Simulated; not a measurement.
# Kick test of a cell of Ti5N2O3

It was reached by relaxing an invented guess, and it needn't be the stable form of this composition.

Theory: DFT PBE, scalar-relativistic, plane waves, PAW. Plane waves to 420 eV, a k mesh through Γ of 10×10×8 on the computed 10-atom cell and Gaussian smearing (0.10 eV); no spin polarisation.

The cell below (10 atoms, space group C2/m (No. 12)) is relaxed within its symmetry.

```yaml
crystal:
  lattice:
    - [4.71618, -2.06026, -0.00073]
    - [4.71618, 2.06026, -0.00073]
    - [-1.96378, 0.00000, 5.64147]
  atoms:
    - { symbol: Ti, position: [0.65394, 0.65394, 0.81061] }
    - { symbol: Ti, position: [0.34606, 0.34606, 0.18939] }
    - { symbol: Ti, position: [0.67292, 0.67292, 0.34462] }
    - { symbol: Ti, position: [0.32708, 0.32708, 0.65538] }
    - { symbol: Ti, position: [0.00000, 0.00000, 0.00000] }
    - { symbol: N, position: [0.82868, 0.82868, 0.67491] }
    - { symbol: N, position: [0.17132, 0.17132, 0.32509] }
    - { symbol: O, position: [0.50000, 0.50000, 0.50000] }
    - { symbol: O, position: [0.82682, 0.82682, 0.15294] }
    - { symbol: O, position: [0.17318, 0.17318, 0.84706] }
```

For the test it was strained at random (σ = 1.5 % a component), the atoms were moved at random (σ = 0.05 Å), and all was relaxed again on a coarse 6×6×4 mesh (in the run’s order of axes) with 0.20 eV smearing, with no symmetry imposed.

**Question.** Does it come back?

**Answer.** It returns, within 1 meV/atom of the unmoved cell on that mesh and with the same symmetry when read at 0.1 Å. So it is stable against the distortions that fit this cell and that this random move excites. Modes that don't fit the cell aren't tested.

Wall-clock times with 10 atoms in the input, where recorded: PBE single point, 3.1 s; PBE cell relaxation (2 runs), 42 to 89 s each. They ran on 4 threads of Intel Xeon 6975P-C (Granite Rapids). Launch command: `dft run input.yaml --threads 4 --pin off --max-ram 8192MiB --backend cpu --events-out ev --progress --plain --runs-dir out`. The times give a sense of scale, and aren't a controlled comparison. The hosts were shared, and the program was a development build.
